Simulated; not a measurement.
The elements of this relaxed trial crystal are hidden behind letters.

```
lattice vectors (Å)
   4.0963    0.0000    0.0000
   0.0000    4.1091    5.8154
   0.0000   -4.1091    5.8154
fractional positions
X 0.0000 0.5001 0.5001
Z 0.0000 0.0015 0.0015
Z 0.5000 0.4976 0.0025
Z 0.5000 0.0025 0.4976
Q 0.5000 0.3869 0.3869
Q 0.0000 0.8556 0.3811
Q 0.0000 0.3811 0.8556
Q 0.5000 0.8747 0.8747
```

Computed with DFT PBE, scalar-relativistic, plane waves, PAW. The final run on the 8-atom cell used 420 eV, a Γ-centred 8×4×4 mesh, 0.02 eV smearing and no spin polarisation.

```
Space group                              : Amm2 (No. 38)
Conventional cell                        : a = 4.096 Å, b = 8.218 Å, c = 11.631 Å
Volume per atom                          : 24.47 Å³
Density                                  : 4.50 g/cm³
Formation energy                         : −0.681 eV/atom
Gap on the 8×4×4 mesh of the 8-atom cell : 1.13 eV
```

Energies are uncorrected and count from the elements' standard states at the same level.

Problem. X is a d-block element of period 4, Z is a d-block element of period 5 and Q is a p-block element of period 3. Which elements are they?

Solution. X = Zn, Z = Cd, Q = S, so the formula is ZnCd3S4. Density times volume gives a mean mass of 4.50 × 24.47/1.6605 = 66.3 u per atom, and this set has 66.4 u. Zn is surrounded by 4 S at 2.39–2.43 Å; around Cd on a site of symmetry mm2 lie 4 S at 2.52–2.55 Å; S on a site of symmetry mm2 has 2 Zn at 2.43 Å and 2 Cd at 2.58 Å; 3 more sites not described. Other sets within the hints have nearly the same mass, so mass alone doesn't settle it; this one was computed.

Kohn–Sham gaps at this level usually fall short of measured ones. A later test with randomly moved atoms came back to the same energy, though modes that don't fit the test's cell weren't probed.

Wall-clock times with 8 atoms in the input, where recorded: PBE single point, 5.2 s; PBE cell relaxation, 25 s. They ran on 4 threads of Arm Neoverse V1. Launch command: `dft run input.yaml --threads 4 --pin off --max-ram 8192MiB --backend cpu --events-out ev --progress --plain --runs-dir out`. Each time covers all that its run computed. The hosts were shared, and the program was a development build.
